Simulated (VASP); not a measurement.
BaF2 in VASP 6.6.1, single-point calculation

INCAR

```
NBANDS = 19
EDIFF = 1E-7
PREC = Accurate
LREAL = .FALSE.
NSW = 0
LCHARG = .FALSE.
LWAVE = .FALSE.
IBRION = -1
ENCUT = 35
ISIF = 2
ISMEAR = -1
LASPH = .TRUE.
NELM = 52
SIGMA = 0.02
GGA = PE
```

KPOINTS

```
KPOINTS created by Atomic Simulation Environment
0
Gamma
8 8 8
0 0 0
```

POSCAR

```
Ba F
 1.0000000000000000
    -0.1032387924000000    2.9939249796000000    2.9939249796000000
     2.9939249796000000   -0.1032387924000000    2.9939249796000000
     2.9939249796000000    2.9939249796000000   -0.1032387924000000
 Ba  F
   1   2
Cartesian
  0.0000000000000000 -0.0000000000000000 -0.0000000000000000
  1.5013484315669303  1.5013484315669303  1.5013484315669305
  4.3832627352330702  4.3832627352330702  4.3832627352330693
```

The recommended PBE PAW datasets give the neutral cell 24 valence electrons.

Command

```
mpirun -np 1 vasp_std
```

Question: Predict the outcome of this run.

Answer: VASP stopped with an error.

OSZICAR

```
N       E                     dE             d eps       ncg     rms          rms(c)
```

Standard output (part)

```
POSCAR found type information on POSCAR BaF
 POSCAR found :  2 types and       3 ions
 LDA part: xc-table for (Slater+PW92), standard interpolation
 POSCAR, INCAR and KPOINTS ok, starting setup
 WAVECAR not read
 entering main loop
|     EEEEEEE  RRRRRR   RRRRRR   OOOOOOO  RRRRRR      ###     ###     ###     |
|     E        R     R  R     R  O     O  R     R     ###     ###     ###     |
|     E        R     R  R     R  O     O  R     R     ###     ###     ###     |
|     EEEEE    RRRRRR   RRRRRR   O     O  RRRRRR       #       #       #      |
|     E        R    R   R    R   O     O  R    R      ###     ###     ###     |
|     EEEEEEE  R     R  R     R  OOOOOOO  R     R     ###     ###     ###     |
|     EDDAV: Call to ZHEGV failed. Returncode = 14 2 16                       |
|       ---->  I REFUSE TO CONTINUE WITH THIS SICK JOB ... BYE!!! <----       |
```

The fault: cutoff far too low.

Time and hardware: the VASP run behind this (3 atoms in its input) lasted 1.2 s of wall time on one MPI rank of Intel Xeon Platinum 8488C. The host was shared with other jobs.
